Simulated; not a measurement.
Al2InN3 as one 6-atom ordering (Imm2) on the zincblende lattice at its r2SCAN geometry, run at 3 levels of theory. The cell comes from a prototype generator: it can be a known phase or a hypothetical one. No magnetic order is allowed.

The PBE+SOC input:
```yaml
crystal:
  lattice:
    - [-1.6057788967, 4.8576604749, 2.2896245852]
    - [1.6057788967, -4.8576604749, 2.2896245852]
    - [1.6057788967, 4.8576604749, -2.2896245852]
  atoms:
    - { symbol: Al, position: [0.6716142893, 1.0012197149, 0.6703945745] }
    - { symbol: "N", position: [0.4573391064, 0.2741783094, 0.183160797] }
    - { symbol: Al, position: [0.3308251404, 0.0012197149, 0.3296054255] }
    - { symbol: "N", position: [0.0910175124, 0.2741783094, 0.816839203] }
    - { symbol: In, position: [0.0031472633, 0.0031472633, 0.0] }
    - { symbol: "N", position: [0.6960566882, 0.1960566882, 0.5] }
kpoints:
  mp_grid: { grid: [10, 10, 10] }
  band_path:
    path:
      - [0.0, 0.0, 0.0]
      - [0.5, -0.5, 0.5]
      - [0.2773185213, -0.2773185213, 0.7226814787]
      - [-0.2773185213, 0.2773185213, 0.2773185213]
      - [0.3055410716, 0.3055410716, -0.3055410716]
      - [0.6944589284, -0.3055410716, 0.3055410716]
      - [0.0, 0.5, 0.0]
      - [0.25, 0.25, 0.25]
      - [0.5, 0.0, 0.0]
    npoints: 1
hamiltonian:
  xc: pbe
scf:
  occupations: { method: fixed }
  n_extra_bands: 10
magnetization:
  noncollinear: true
  spin_orbit: true
output:
  forces: true
  stress: true
  eigenvalues: true
  write_density: true
  write_potential: true
  elf: true
  volumetric_format: npy
```

Main results, then, where recorded, the levels near the gap in eV from the Fermi energy (columns number the bands from 0), one row a point of the path (Γ, X, F₀, Σ₀, Λ₀, G₀, R, W, S):
```
Crystal: 6 atoms, lattice volume = 71.439 Å³
Symmetry: 4 space group operations + 4 with time reversal
Magnetic group: BNS 44.230 (UNI 328)
```
```
Basis set: ecut = 420 eV, 1383 PW (Γ), FFT grids on a1+a2, a2, a2+a3
k-points: 171 of 1000 (time reversal used)
SCF converged after 9 iterations
Free energy (F): -7831.746035 eV
Fermi energy:    8.518763 eV
--- Forces (eV/Å), atoms counted from 1 ---
  atom   1  Al      0.00000      0.01124    -0.02954
  atom   2  N       0.00000      0.01571      0.03420
  atom   3  Al      0.00000    -0.01124    -0.02954
  atom   4  N       0.00000    -0.01571      0.03420
  atom   5  In      0.00000      0.00000      0.03909
  atom   6  N       0.00000      0.00000    -0.04835
--- Stress (GPa, compression-positive) ---
        4.322073       0.000000       0.000000
        0.000000       4.338543       0.000000
        0.000000       0.000000       4.278471
  P = ⅓ Tr σ = 4.3130 GPa (43.130 kbar)
```
```tsv
band_28	band_29	band_30	band_31	band_32	band_33	band_34	band_35	band_36	band_37	band_38	band_39
-0.490	-0.490	-0.374	-0.374	-0.061	-0.061	1.767	1.767	5.091	5.091	6.170	6.170
-1.213	-1.213	-0.876	-0.876	0.000	0.000	3.028	3.028	4.427	4.427	5.091	5.091
-2.045	-2.018	-1.651	-1.597	-1.164	-1.162	3.209	3.211	4.149	4.156	5.758	5.762
-2.045	-2.018	-1.651	-1.597	-1.164	-1.162	3.209	3.211	4.149	4.156	5.758	5.762
-0.978	-0.978	-0.689	-0.689	-0.162	-0.162	3.877	3.877	4.924	4.924	5.454	5.454
-0.978	-0.978	-0.689	-0.689	-0.162	-0.162	3.877	3.877	4.924	4.924	5.454	5.454
-1.993	-1.993	-0.840	-0.840	-0.810	-0.810	4.670	4.670	5.849	5.849	5.904	5.904
-1.715	-1.696	-1.283	-1.243	-0.984	-0.972	5.066	5.067	5.334	5.389	6.379	6.431
-1.424	-1.424	-0.668	-0.668	-0.246	-0.246	4.046	4.046	5.151	5.151	6.100	6.100
```

PBE+SOC gives an indirect gap of 1.77 eV, from X to Γ; the least direct gap is 1.83 eV at Γ.

HSE06. Against the first input these blocks differ (the band path and keys that only write files left aside):
```yaml
kpoints:
  mp_grid: { grid: [6, 6, 6] }
hamiltonian:
  xc: hse06
scf:
  occupations: { method: fixed }
  n_extra_bands: 5
```
(magnetization left out)

```
Basis set: ecut = 420 eV, 1383 PW (Γ), FFT grids on a1+a2, a2+a3, a3
k-points: 46 of 216 (time reversal used)
Exchange kernel: α = 0.2500, screened, ω = 0.2079 Å⁻¹, Wigner–Seitz truncation, v(0) = 1046.1363 eV·Å³, q-mesh 6×6×6
hybrid outer 1: dexx = +1.385e-2 eV, tail = 1.77e-5 eV
hybrid outer 2: dexx = +2.276e-7 eV, tail = 8.16e-9 eV, Δε = 1.98e-3 eV, ΔF = 2.00e-3 eV/Å
hybrid SCF converged: 2 outer / 11 inner (+3 warm-up)
Free energy (F): -7834.536967 eV
Fermi energy:    7.699611 eV
--- Forces (eV/Å), atoms counted from 1 ---
  atom   1  Al      0.00000      0.00510      0.01154
  atom   2  N       0.00000    -0.08763    -0.06440
  atom   3  Al      0.00000    -0.00510      0.01154
  atom   4  N       0.00000      0.08763    -0.06440
  atom   5  In      0.00000      0.00000    -0.04402
  atom   6  N       0.00000      0.00000      0.14977
--- Stress (GPa, compression-positive) ---
       -0.753012       0.000000       0.000000
        0.000000      -1.055619       0.000000
        0.000000       0.000000      -1.208357
  P = ⅓ Tr σ = -1.0057 GPa (-10.057 kbar)
```
```tsv
band_14	band_15	band_16	band_17	band_18	band_19
-0.537	-0.425	-0.073	2.917	6.337	7.481
-1.268	-0.993	0.000	4.156	5.762	6.383
-2.194	-1.724	-1.223	4.319	5.324	7.226
-2.194	-1.724	-1.223	4.319	5.324	7.226
-1.050	-0.701	-0.180	5.194	6.215	6.790
-1.050	-0.701	-0.180	5.194	6.215	6.790
-2.214	-0.915	-0.884	6.041	7.144	7.240
-1.805	-1.361	-1.088	6.499	6.630	7.783
-1.509	-0.676	-0.272	5.397	6.447	7.477
```

With HSE06 the valence top lies at X and the conduction bottom at Γ, 2.92 eV higher; the smallest vertical gap, at Γ, is 2.99 eV. The mean pressure at these positions is -1.0 GPa, compression counted positive. (The program warns that its thresholds are loose for a hybrid's stress.)

Task: Another run on the same cell gave
```
Basis set: ecut = 420 eV, 1383 PW (Γ), FFT grids on a1+a2, a2, a2+a3
k-points: 46 of 216 (time reversal used)
hybrid outer 1: dexx = +1.956e-2 eV, tail = 2.49e-5 eV
hybrid outer 2: dexx = +3.361e-7 eV, tail = 8.66e-9 eV, Δε = 2.37e-3 eV, ΔF = 1.15e-3 eV/Å
hybrid SCF converged: 2 outer / 12 inner (+3 warm-up)
Free energy (F): -7834.373869 eV
Fermi energy:    7.316234 eV
--- Forces (eV/Å), atoms counted from 1 ---
  atom   1  Al      0.00000      0.00442      0.01325
  atom   2  N       0.00000    -0.09058    -0.06793
  atom   3  Al      0.00000    -0.00442      0.01325
  atom   4  N       0.00000      0.09058    -0.06793
  atom   5  In      0.00000      0.00000    -0.04468
  atom   6  N       0.00000      0.00000      0.15405
--- Stress (GPa, compression-positive) ---
       -0.844826       0.000000       0.000000
        0.000000      -1.165835       0.000000
        0.000000       0.000000      -1.310024
  P = ⅓ Tr σ = -1.1069 GPa (-11.069 kbar)
```
```tsv
band_14	band_15	band_16	band_17	band_18	band_19
-0.528	-0.414	-0.067	3.620	7.087	8.233
-1.268	-0.997	0.000	4.889	6.518	7.132
-2.201	-1.725	-1.227	5.049	6.063	7.987
-2.201	-1.725	-1.227	5.049	6.063	7.987
-1.052	-0.700	-0.180	5.944	6.957	7.539
-1.052	-0.700	-0.180	5.944	6.957	7.539
-2.229	-0.916	-0.884	6.788	7.897	7.998
-1.815	-1.367	-1.091	7.254	7.384	8.542
-1.519	-0.673	-0.273	6.152	7.194	8.230
```
Which level of theory and mesh gave it?

Result: It is PBE0, judged by the exchange loop and the size of the gap (a near hybrid could fit too), on 6×6×6; the blocks that differ from the first input, but for the band path:
```yaml
kpoints:
  mp_grid: { grid: [6, 6, 6] }
hamiltonian:
  xc: pbe0
scf:
  occupations: { method: fixed }
  n_extra_bands: 5
```
(magnetization left out)
With PBE0 the valence top lies at X and the conduction bottom at Γ, 3.62 eV higher; the smallest vertical gap, at Γ, is 3.69 eV. The mean pressure at these positions is -1.1 GPa, compression counted positive. The stress of a hybrid is loosely converged here.

The hybrids run on coarser meshes, which limits their stresses and small splittings of levels.

Totals of different functionals, or with and without spin-orbit coupling, can't be compared.

Only the levels marked +SOC include spin-orbit coupling.

Run times: 6 timed runs behind this (inputs of 6 atoms) took 14 s to 3.6 min of wall time each (median 91 s), on 2 threads of AMD EPYC 7R13 (Zen 3), plus one NVIDIA H100 GPU for 3 of the runs. For example: PBE band structure, 14 s on 2 threads; r2SCAN relaxation, 65 s on 2 threads; PBE relaxation, 86 s on 2 threads; PBE0 single point, 2.1 min on one NVIDIA H100 GPU, with 2 threads; HSE06 single point, 3.6 min on one NVIDIA H100 GPU, with 2 threads. This isn't a like-for-like benchmark. The hosts were shared, so the times are rough. The program was a development build.
